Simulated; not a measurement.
Computed with DFT PBE, scalar-relativistic, plane waves, PAW. Cutoff 420 eV, Γ-centred meshes of about 0.25 Å⁻¹ or finer for metals and 0.3 Å⁻¹ for insulators (2π included), Gaussian smearing. No spin polarisation.

All energies are static (0 K, no zero-point motion).

Two relaxed structures of Si₄Ge₂Ru:

A.

```
CELL_PARAMETERS angstrom
3.91251 -2.84211 0.00000
3.91251 2.84211 0.00000
0.00000 0.00000 9.93937
ATOMIC_POSITIONS crystal
Si 0.03774 0.96226 0.38081
Si 0.03774 0.96226 0.11919
Si 0.96226 0.03774 0.61919
Si 0.96226 0.03774 0.88081
Si 0.42120 0.95620 0.75000
Si 0.04380 0.57880 0.75000
Si 0.95620 0.42120 0.25000
Si 0.57880 0.04380 0.25000
Ge 0.67783 0.67783 0.50000
Ge 0.67783 0.67783 0.00000
Ge 0.32217 0.32217 0.50000
Ge 0.32217 0.32217 0.00000
Ru 0.39905 0.60094 0.25000
Ru 0.60094 0.39905 0.75000
```

B.

```
CELL_PARAMETERS angstrom
3.89896 -4.20492 0.00000
3.89896 4.20492 0.00000
-1.58127 0.00000 3.88393
ATOMIC_POSITIONS crystal
Si 0.66268 0.17577 0.69070
Si 0.17577 0.66268 0.69070
Si 0.33732 0.82422 0.30930
Si 0.82422 0.33732 0.30930
Ge 0.77881 0.77881 0.30925
Ge 0.22119 0.22119 0.69075
Ru 0.00000 0.00000 0.00000
```

Question: Which would you expect to be lower, and how large is the difference?

Answer: B is lower, by 22 meV/atom. A has space group Cmcm (No. 63), 15.8 Å³/atom and no gap on its mesh; B has space group C2/m (No. 12), 18.2 Å³/atom and no gap. Counting Ge or Si atoms around Ru (for each partner element, those within 1.25 times its shortest distance or 1.15 times the sum of covalent radii, where it is the nearest in units of that sum or under 1.3), A has Ru 10 and B has Ru 8. A holds Si–Si chains (shortest 2.41 Å); B holds Si–Si nets (shortest 2.38 Å). The lower one is the more open, so pressure narrows the difference. Even the lower one lies +0.12 eV/atom against the reference forms of the elements (uncorrected), so neither is stable at this level. Both come from trial cells of a structure search, whose lowest cell (P2_1/m, 16.1 Å³/atom) lies 94 meV/atom below the lower of the two.

For metals, differences of a few meV/atom aren't resolved. Trial moments fell under 0.15 μB along the way in Cmcm and C2/m; another start might hold them. With atoms moved at random, B came back. A had no clear such test and can be a saddle point. Some structure types and database cells were kept out of the candidates from the start, so a known form may be missing.

Wall times with 7 to 14 atoms in the input, where recorded: PBE single point (2 runs), 26 to 53 s each; PBE cell relaxation (3 runs), 2.3 to 8.6 min each. They ran on one thread of Arm Neoverse V2. Launch command: `dft run input.yaml --threads 1 --pin off --max-ram 2560MiB --backend cpu --events-out ev --progress --plain --runs-dir out`. The times give a sense of scale, and aren't a controlled comparison. The hosts were shared with other jobs. The program was a development build.
